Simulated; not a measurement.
**MoP, one cell by several methods**

```
Mo P
1.0
     0.00000    2.47578    2.47578
     2.47578    0.00000    2.47578
     2.47578    2.47578    0.00000
Mo P
1 1
Direct
  0.00000 0.00000 0.00000
  0.50000 0.50000 0.50000
```

Atom numbers follow the list: Mo1, P2.

The structure comes from a relaxation in the same program, started in the rocksalt type, and has space group Fm-3m. Whether it is a known phase or the ground state wasn't checked.

Spin polarisation is left out, and whether a magnetic state lies lower isn't shown here.

Methods: DFT, PBE, PAW with the program's default frozen-core files, scalar-relativistic; DFT, PBE, all-electron PAW with datasets made for the crystal, scalar-relativistic; DFT, PBE, all-electron LAPW, scalar-relativistic.

For PAW: a Γ-centred 12×12×12 k mesh, Fermi–Dirac smearing of 0.05 eV, cutoff 420 eV, no spin polarisation. The crystal-made all-electron datasets (AE datasets) take a cutoff of 300 eV at this cell. LAPW targets a basis error of 0.25 meV/atom. The runs share mesh, smearing and spin set-up. Plane-wave (PAW) pressures include the program's estimate of the Pulay term.

Stress and pressure are positive in compression.

Levels count from the Fermi level.

```
                      quantity     PAW  AE datasets    LAPW
                pressure (GPa)   -0.03        -0.01   -0.01
highest filled level at W (eV)  -5.035       -5.036  -5.036
  lowest empty level at W (eV)   0.090        0.089   0.089
highest filled level at X (eV)  -0.862       -0.862  -0.862
  lowest empty level at X (eV)   0.813        0.812   0.812
```

PAW's pressure differs from the LAPW value by -0.02 GPa. Datasets made for the crystal and LAPW share parts of one code, so their agreement isn't an independent check.

Cost: 3 timed runs behind this (inputs of 2 atoms) needed 10 to 15 s of wall time each, on one thread (processor not recorded). Launch command: `dft run input.yaml --threads 1 --pin off --max-ram 2048MiB --backend cpu --events-out ev --progress --plain --runs-dir out`. The program was a development build.
